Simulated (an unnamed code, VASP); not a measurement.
## Two plane-wave programs on Mn

```
CELL_PARAMETERS angstrom
0.00000 2.45950 2.45950
2.45950 0.00000 2.45950
2.45950 2.45950 0.00000
ATOMIC_POSITIONS crystal
Mn 0.50000 0.50000 0.50000
Mn 0.75000 0.75000 0.75000
```

Alike in both runs: task relaxation of cell and atoms; functional PBEsol; k mesh 20 × 20 × 20; occupations gaussian, width 0.1 eV; no spin polarisation.

|  | VASP | unnamed code |
| --- | --- | --- |
| version | VASP 6.6.1 | unnamed code |
| potentials or method | VASP PAW PBE potentials, release 64 (Mn_pv) | scalar-relativistic, plane waves, PAW |
| plane-wave cutoff (eV) | 600 | 420 |
| valence electrons in the cell | 26 | 30 |

The unnamed code gave:

```
gap on the k mesh at the Fermi level, each at its own relaxed structure (eV) : none
relaxed volume (Å³/atom)                                                     : 14.55
relaxed cell length with the largest relative difference (Å)                 : 3.452
energy change over the relaxation (meV/atom)                                 : -4
```

Problem. Which values does VASP return?

Solution. gap on the k mesh at the Fermi level, each at its own relaxed structure (eV): none; relaxed volume (Å³/atom): 14.60; relaxed cell length with the largest relative difference (Å): 3.456; energy change over the relaxation (meV/atom): -3.

A gap of «none» marks a metal or a gap that the smearing closes. The two sets of potentials don't hold the same shells in valence.

Caveats: the PAW data sets were made with another functional, which shifts forces and pressure a little (VASP); the run has no spin polarisation. Spin polarisation is off, so any magnetic state and its effect on volume and gap are missing.
